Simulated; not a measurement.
# BaZn in the CsCl-type structure

Method: PBE, scalar-relativistic; no spin polarisation; PAW, 420 eV, Γ-centred 8×8×8 mesh, 0.05 eV Gaussian smearing. The datasets are the program's generated set soft_2.

```
Ba Zn
1.0
     4.09928    0.00000    0.00000
     0.00000    4.09928    0.00000
     0.00000    0.00000    4.09928
Ba Zn
1 1
Direct
  0.00000 0.00000 0.00000
  0.50000 0.50000 0.50000
```

This is a trial structure made by placing the elements on a prototype's sites, so it needn't be the stable form.

Cell and atoms are those of this level's equilibrium.

The cell has space group Pm-3m (read at 0.01 Å). In it the stress is 0.00, 0.00, 0.00, 0.00, 0.00, 0.00 GPa and the largest force component 0.000 eV/Å. Each change below starts from this cell, without further relaxation. Stress is in GPa, positive in compression, in the order xx, yy, zz, yz, xz, xy; energies are counted from the cell above and are free energies with the smearing's entropy, which match forces and stress in a metal.

Question: What happens when atom 1 (Ba) is moved by 0.12 Å along z?

Answer: The energy changes by 10.5 meV per cell, and the force on it along the shift is -0.175 eV/Å (−F/u = 1.46 eV/Å²). Stress: 0.09, 0.09, 0.05, 0.00, 0.00, 0.00.
```
atom  Fx (eV/Å)     Fy      Fz
 Ba1      0.000  0.000  -0.175
 Zn2      0.000  0.000   0.175
```
In a harmonic crystal the energy would rise by −½F·u = ½ × 1.46 × 0.12² eV = 10.5 meV, which matches.

Question: One atom was moved along a Cartesian axis, and these forces appeared. Which atom, and about how far?
```tsv
atom	Fx (eV/Å)	Fy	Fz
Ba1	0.000	0.295	0.000
Zn2	0.000	-0.295	0.000
```

Answer: Atom 2 (Zn) is moved by 0.20 Å along y; the energy changes by 29.3 meV per cell. Moving the other atom the opposite way is the same thing.

Question: What stress follows from an engineering strain of 3 % in xy, atoms carried along?

Answer: 0.02, 0.02, 0.02, 0.00, 0.00, -0.54 GPa; the energy changes by 3.5 meV per cell.
The change of the stress over the strain gives a clamped-atom stiffness of about 17.8 GPa for this component.
In a harmonic crystal the energy would rise by V(½Cε² − σ₀ε), with σ₀ the stress of the unstrained cell, = 3.5 meV, which matches.

Question: What stress follows from an engineering strain of -1 % in yz, atoms carried along?

Answer: 0.00, 0.00, 0.00, 0.18, 0.00, 0.00 GPa; the energy changes by 0.4 meV per cell.
The change of the stress over the strain gives a clamped-atom stiffness of about 17.8 GPa for this component.

Question: All atoms and the cell are disturbed at random:
```
CELL_PARAMETERS angstrom
4.08090 0.04395 0.03144
0.04395 4.10930 -0.02322
0.03144 -0.02322 4.10456
ATOMIC_POSITIONS crystal
Ba 0.00176 0.00370 0.00963
Zn 0.49824 0.49630 0.49037
```
Give the energy change, the stress and the forces.

Answer: 8.7 meV per cell; stress 0.10, 0.06, 0.05, 0.25, -0.27, -0.39 GPa.
```
atom  Fx (eV/Å)      Fy      Fz
 Ba1     -0.009  -0.049  -0.117
 Zn2      0.009   0.049   0.117
```

Question: All atoms and the cell are disturbed at random:
```xyz
2
Lattice="4.0730 -0.0219 0.0086 -0.0219 4.1731 -0.0352 0.0086 -0.0352 4.0539" Properties=species:S:1:pos:R:3 pbc="T T T"
Ba    0.0380   -0.0199   -0.0743
Zn    1.9918    2.0779    2.0880
```
Give the energy change, the stress and the forces.

Answer: 25.1 meV per cell; stress 0.24, -0.05, 0.23, 0.38, -0.20, 0.14 GPa.
```
atom  Fx (eV/Å)      Fy      Fz
 Ba1     -0.117   0.073   0.228
 Zn2      0.117  -0.073  -0.228
```

 Scalar-relativistic only: spin–orbit splittings of the heavy atoms' levels are missing.

Run times: 7 timed runs behind this (PBE single point; inputs of 2 atoms) took 3.9 to 16 s of wall time each (median 6.7 s), on 2 threads of Arm Neoverse V1. Launch command: `dft run input.yaml --threads 2 --pin off --max-ram 2662MiB --backend cpu --events-out ev --progress --plain --runs-dir out`. The hosts were shared, so the times are rough. The program was a development build.
